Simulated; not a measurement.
The system is PdAu.

```xyz
2
Lattice="0.0000 2.4346 2.4346 2.4346 0.0000 2.4346 2.4346 2.4346 0.0000" Properties=species:S:1:pos:R:3 pbc="T T T"
Pd    0.0000    0.0000    0.0000
Au    2.4346    2.4346    2.4346
```

The cell was built by a generator and needn't be a form met in nature.

* Program: an electronic-structure code
* Task: relaxation of cell and atoms
* Functional: revPBE
* Dispersion: D3(BJ)
* Potentials or basis: built-in PAW
* Cutoff: 420 eV (not typed: the program's choice for these potentials)
* k mesh: 9 × 9 × 9
* Occupations: fermi-dirac, width 0.05 eV
* Spin: no spin polarisation

At the start: volume 14.43 Å³/atom.

Task: Where does the relaxation end?

Result: It ends after 8 steps and the volume is 18.28 Å³/atom (+26.7 %); space group Fm-3m (No. 225, to 0.05 Å).

The path:
```tsv
step	energy change (eV)	largest force (eV/Å)	volume (Å³)
1	0.0000	0.0000	28.86
2	-0.9681	0.0000	33.29
3	-1.0971	0.0000	35.31
4	-1.1136	0.0000	36.29
5	-1.1139	0.0000	36.47
6	-1.1209	0.0000	36.47
7	-1.1210	0.0000	36.57
8	-1.1210	0.0000	36.57
```

Final structure:
```
Pd Au
1.0
     0.00000    2.63445    2.63445
     2.63445    0.00000    2.63445
     2.63445    2.63445    0.00000
Pd Au
1 1
Direct
  0.00000 0.00000 0.00000
  0.50000 0.50000 0.50000
```

Caveat: the volume moved by over 15 %; the plane-wave basis is chosen anew once the cell has moved, so the energies of steps on either side of that aren't comparable; pairwise dispersion overbinds metals, which lowers pressure and volume; the PAW data sets come from PBE, with cores solved anew for the run's functional, which leaves a small shift of forces and pressure.

The revPBE+D3(BJ) cell relaxation behind this (2 atoms in its input) took 7.7 s on 2 threads of Arm Neoverse V1, with a peak memory of 0.33 GiB. Launch command: `dft run input.yaml --threads 2 --pin off --max-ram 5632MiB --backend cpu --events-out ev --progress --plain --runs-dir out`. The host was shared with other jobs. The program was a development build.
